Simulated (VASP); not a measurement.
Ti2BN:

```
Ti B N
1.0
     1.47668    0.85256    5.67399
    -1.47668    0.85256    5.67399
     0.00000   -1.70512    5.67399
Ti B N
2 1 1
Direct
  0.27640 0.27640 0.27640
  0.72360 0.72360 0.72360
  0.00000 0.00000 0.00000
  0.50000 0.50000 0.50000
```

The cell was built by a generator and needn't be a form met in nature.

* Program: VASP 6.6.1
* Task: relaxation of cell and atoms
* Functional: PBE
* Potentials or basis: VASP PAW PBE potentials, release 64 (Ti_sv, B, N)
* Cutoff: 520 eV
* k mesh: 6 × 6 × 6
* Occupations: gaussian, width 0.15 eV
* Spin: no spin polarisation

At the start: pressure 42.6 GPa; volume 10.71 Å³/atom.

Q: Where does the relaxation end?

A: Over 8 steps the energy falls by 1634.2 meV/atom and the volume is 10.47 Å³/atom (-2.3 %); space group R-3m (No. 166, to 0.05 Å).

Step by step:
```tsv
step	energy change (eV)	largest force (eV/Å)	pressure (GPa)	volume (Å³)
1	0.0000	12.1454	42.64	42.86
2	-2.7236	0.0413	-39.95	63.00
3	-4.3994	2.5158	-31.14	52.99
4	-6.3654	1.9447	1.60	41.78
5	-6.4718	0.5959	-8.08	43.57
6	-6.4728	0.7337	-7.75	43.39
7	-6.5179	0.4391	4.50	41.09
8	-6.5369	0.0007	0.47	41.89
```

Final structure:
```yaml
crystal:
  lattice:
    - [1.53040, 0.88358, 5.16305]
    - [-1.53040, 0.88358, 5.16305]
    - [0.00000, -1.76715, 5.16305]
  atoms:
    - { symbol: Ti, position: [0.24614, 0.24614, 0.24614] }
    - { symbol: Ti, position: [0.75386, 0.75386, 0.75386] }
    - { symbol: B, position: [0.00000, 0.00000, 0.00000] }
    - { symbol: N, position: [0.50000, 0.50000, 0.50000] }
```

Caveat: the k mesh is coarse (spacing up to 0.41 Å⁻¹), so the values aren't converged.

Run time: the PBE cell relaxation behind this (4 atoms in its input) took 9.3 min of wall time on one MPI rank of Intel Xeon Platinum 8559C (Emerald Rapids). The command was `mpirun -np 1 vasp_std > vasp.out`. The host was shared with other jobs.
